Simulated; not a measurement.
## SmO: rattling a relaxed structure

The cell was found from a structure generator's guess, not taken from experiment.

Level of theory: DFT PBE, scalar-relativistic, plane waves, PAW, and for the lanthanide a 4f-in-core norm-conserving potential. Cutoff 690 eV; k points 10×10×6 on the computed 4-atom cell (Γ-centred); Gaussian smearing, width 0.10 eV; no spin polarisation.

The cell below (4 atoms, space group P4/nmm (No. 129)) is relaxed within its symmetry.

```cif
data_structure
_symmetry_space_group_name_H-M 'P 1'
_symmetry_Int_Tables_number 1
_cell_length_a 4.0361
_cell_length_b 4.0361
_cell_length_c 5.7078
_cell_angle_alpha 90.000
_cell_angle_beta 90.000
_cell_angle_gamma 90.000
_cell_volume 92.98
loop_
_atom_site_label
_atom_site_type_symbol
_atom_site_fract_x
_atom_site_fract_y
_atom_site_fract_z
_atom_site_occupancy
Sm1 Sm 0.00000 0.50000 0.19215 1
Sm2 Sm 0.50000 0.00000 0.80785 1
O1 O 0.50000 0.50000 0.00000 1
O2 O 0.00000 0.00000 0.00000 1
```

For the test a repeat of it with 8 atoms (edges 4.04, 5.71, 8.07 Å) was strained at random (σ = 1.5 % a component), the atoms were moved at random (σ = 0.15 Å), and all was relaxed again on a coarse 6×4×4 mesh (in the run’s order of axes) with 0.20 eV smearing, with no symmetry imposed.

Task: Is the structure stable against such a distortion?

Result: It returns, within 1 meV/atom of the unmoved cell on that mesh and with the same symmetry when read at 0.1 Å. So it is stable against the distortions that fit this cell and that this random move excites. Modes that don't fit the cell aren't tested.

The lanthanide is trivalent by construction, without f bands, f moments or other valences.

Wall time of the runs, where recorded: PBE single point (8 atoms), 36 s; PBE cell relaxation (2 runs, 4 to 8 atoms), 64 s to 8 min each. They ran on one thread of Intel Xeon Platinum 8488C (Sapphire Rapids). Launch command: `dft run input.yaml --threads 1 --pin off --max-ram 2816MiB --backend cpu --events-out ev --progress --plain --runs-dir out`. Each time covers all that its run computed. The hosts were shared with other jobs. The program was a development build.
